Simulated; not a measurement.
# NaGaO2: the cost of one run

Program: an electronic-structure code. Level of theory: DFT PBE, scalar-relativistic, plane waves, PAW. These are calculated values, not measurements.

**1. Starting point**

It takes space group R-3m (No. 166, trigonal). The conventional cell has a = 3.246 Å, b = 3.246 Å, c = 16.278 Å, α = 90.00°, β = 90.00°, γ = 120.00°. Na (site symmetry -3m) has 6 O at 2.43 Å as nearest neighbours. In (site symmetry -3m) is surrounded by 6 O at 2.21 Å. O (site symmetry 3m) is surrounded by 3 In at 2.21 Å and 3 Na at 2.43 Å.

As a file:

```cif
data_structure
_symmetry_space_group_name_H-M 'P 1'
_symmetry_Int_Tables_number 1
_cell_length_a 5.7406
_cell_length_b 5.7406
_cell_length_c 5.7406
_cell_angle_alpha 32.843
_cell_angle_beta 32.843
_cell_angle_gamma 32.843
_cell_volume 49.51
loop_
_atom_site_label
_atom_site_type_symbol
_atom_site_fract_x
_atom_site_fract_y
_atom_site_fract_z
_atom_site_occupancy
Na1 Na 0.50000 0.50000 0.50000 1
In1 In 0.00000 0.00000 0.00000 1
O1 O 0.73845 0.73845 0.73845 1
O2 O 0.26155 0.26155 0.26155 1
```

The structure comes from the Materials Project (structure only).

**2. One element swapped, cell strained: In → Ga, first probe**

What differs from the listed cell: Ga takes all sites of In, and lengths are scaled by 0.973 as a first guess of the size; strain xx, yy, zz, yz, xz, xy = +1.4, +1.4, -0.1, +0.0, +0.0, +0.0 %; atoms moved by 0.15 Å root mean square, at most 0.21 Å.

Contents of input.yaml:

```yaml
crystal:
  lattice:
    - [1.599991238, 0.923755372, 5.2704352242]
    - [-1.599991238, 0.923755372, 5.2704352242]
    - [0.0, -1.847510744, 5.2704352242]
  atoms:
    - { symbol: Na, position: [0.5, 0.5, 0.5] }
    - { symbol: Ga, position: [0.0, 0.0, 0.0] }
    - { symbol: O, position: [0.7254136098, 0.7254136098, 0.7254136098] }
    - { symbol: O, position: [0.2745863902, 0.2745863902, 0.2745863902] }
basis:
  ecutwfc: 420
kpoints:
  mp_grid: { grid: [6, 6, 6] }
hamiltonian:
  xc: pbe
scf:
  occupations: { method: gaussian, width: 0.1 }
output:
  forces: true
  stress: true
  eigenvalues: true
```

**Question.** How long does this run take on 1 thread of an x86-64 CPU, shared host, and how much memory does it need?

About 1.5 s, with a peak of 0.39 GiB.
